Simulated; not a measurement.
This guess for La2Nb3 is about to be relaxed.

Space group Cmmm (No. 65). a = 6.325 Å, b = 8.714 Å, c = 4.777 Å, α = 90.00°, β = 90.00°, γ = 90.00°
```tsv
atom	site	symmetry	x	y	z
La	4e	..2/m	0.2500	0.2500	0.0000
Nb	2c	mmm	0.5000	0.0000	0.5000
Nb	4g	2mm	0.1906	0.0000	0.0000
```

Computed with DFT PBE, scalar-relativistic, plane waves, PAW. Cutoff 420 eV, Gaussian smearing, Γ-centred meshes. Cell and atoms relax first on a coarse mesh, the cell is then made exact in the group found at 0.06 to 0.08 Å, and last on a converged mesh; the steps can't lower the symmetry of their start. No spin polarisation.

A guess keeps its type if space group and coordination stay and the shape of the cell changes little (axis ratios within about 15 %, angles within 6°); the volume may change.

**Question.** Does it keep its structure type, or change into something else?

**Answer.** It doesn't keep its type. The symmetry stays Cmmm (No. 65). The volume per atom shrinks by 2.6 %, from 26.3 to 25.7 Å³. The shortest distance goes from 2.21 Å (La–Nb) to 2.52 Å (Nb–Nb). Counting neighbours within 15 % of an atom's shortest distance, the start has La 2, Nb 3/4 and the end La 4, Nb 3/6. In detail, at the end around La lie 2 Nb at 2.96 Å, 2 La at 3.12 Å, 2 La at 3.53 Å and 4 Nb at 3.75 Å; Nb on a site of symmetry mmm has 4 Nb at 2.75 Å, 2 Nb at 3.12 Å and 8 La at 3.75 Å; around Nb on a site of symmetry 2mm lie 1 Nb at 2.52 Å, 2 Nb at 2.75 Å, 2 La at 2.96 Å and 2 Nb at 3.12 Å.

```
La Nb
1.0
     3.52870   -5.83470    0.00000
     3.52870    5.83470    0.00000
     0.00000    0.00000    3.11525
La Nb
2 3
Direct
  0.00000 0.50000 0.00000
  0.50000 0.00000 0.00000
  0.50000 0.50000 0.50000
  0.17845 0.17845 0.00000
  0.82155 0.82155 0.00000
```

The last run used a 6×6×10 mesh (in the run's order of axes) for its 5-atom cell and Gaussian smearing of 0.10 eV. Symmetry constrained the relaxation, so the result can be a saddle point. Another cell of the same search, in Pm, lies 212 meV/atom lower, so this cell isn't the stable form at this level.

In counts of neighbours, a slash parts the counts of unlike sites.

Wall times, where recorded: PBE single point (5 atoms), 50 s on one thread; PBE cell relaxation (3 runs, 5 to 10 atoms), 86 s to 10 min each on 1 to 4 threads. They ran on Arm Neoverse V1. Launch command of the longest: `dft run input.yaml --threads 4 --pin off --max-ram 10240MiB --backend cpu --events-out ev --progress --plain --runs-dir out`. Each time covers all that its run computed. The hosts were shared with other jobs. The program was a development build.
